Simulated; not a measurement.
All numbers below come from DFT PBE, scalar-relativistic, plane waves, PAW. Settings: cutoff 420 eV, Γ-centred meshes spaced at most about 0.3 Å⁻¹, and about 0.25 Å⁻¹ or finer for metals (2π included), Gaussian smearing. Spin is collinear.

Temperature and zero-point effects are left out.

Question: Order these relaxed structures of VIn2S3 by energy, lowest first, with the energy over the lowest of them.
A.
(parallel moments up to 2.1 μB)
Space group C2/c (No. 15). a = 7.062 Å, b = 11.685 Å, c = 6.528 Å, α = 90.00°, β = 109.67°, γ = 90.00°
| atom | site | symmetry | x | y | z |
| --- | --- | --- | --- | --- | --- |
| In | 4e | 2 | 0.5000 | 0.0832 | 0.2500 |
| In | 4e | 2 | 0.5000 | 0.7459 | 0.2500 |
| V | 4e | 2 | 0.5000 | 0.5802 | 0.7500 |
| S | 4c | -1 | 0.2500 | 0.7500 | 0.5000 |
| S | 8f | 1 | 0.7973 | 0.9350 | 0.4965 |

B.
(parallel moments up to 1.6 μB)
Space group P-3m1 (No. 164). a = 3.644 Å, b = 3.644 Å, c = 11.044 Å, α = 90.00°, β = 90.00°, γ = 120.00°
```
atom  site  symmetry       x       y       z
  In    2d       3m. 0.3333  0.6667  0.6656
   V    1a      -3m. 0.0000  0.0000  0.0000
   S    2d       3m. 0.3333  0.6667  0.1173
   S    1b      -3m. 0.0000  0.0000  0.5000
```

C.
(parallel moments up to 2.0 μB)
Space group P3m1 (No. 156). a = 3.758 Å, b = 3.758 Å, c = 12.129 Å, α = 90.00°, β = 90.00°, γ = 120.00°
| atom | site | symmetry | x | y | z |
| --- | --- | --- | --- | --- | --- |
| In | 1b | 3m. | 0.3333 | 0.6667 | 0.6076 |
| In | 1b | 3m. | 0.3333 | 0.6667 | 0.3729 |
| V | 1a | 3m. | 0.0000 | 0.0000 | 0.0941 |
| S | 1c | 3m. | 0.6667 | 0.3333 | 0.7120 |
| S | 1c | 3m. | 0.6667 | 0.3333 | 0.2450 |
| S | 1b | 3m. | 0.3333 | 0.6667 | 0.0174 |

Answer: B (0 meV/atom), A (24 meV/atom), C (64 meV/atom). Counting S atoms around In and V (those within 1.25 times the shortest such distance or 1.15 times the sum of covalent radii, 1.27 where that leaves under three; a plus sign parts nearer from farther groups): B has V 6, In 3+3; A has V 4+2, In 4+2; C has V 3+3, In 3. All come from invented guesses. The lowest form computed isn't among them: it has In and V ordered on rock salt sites, space group C2/m (No. 12), 21.5 Å³/atom and lies 53 meV/atom below the best shown.

For metals, differences of a few meV/atom aren't resolved. Weakly bound directions are ill-defined at this level, which has no dispersion term (P3m1), and this can change margins and order among such cells. No Hubbard U is applied to the 3d shell of V. Another magnetic order may lie lower. Cells relaxed within their symmetry can be saddle points. Some candidate types were left out of the draw beforehand, so a known form may be missing.
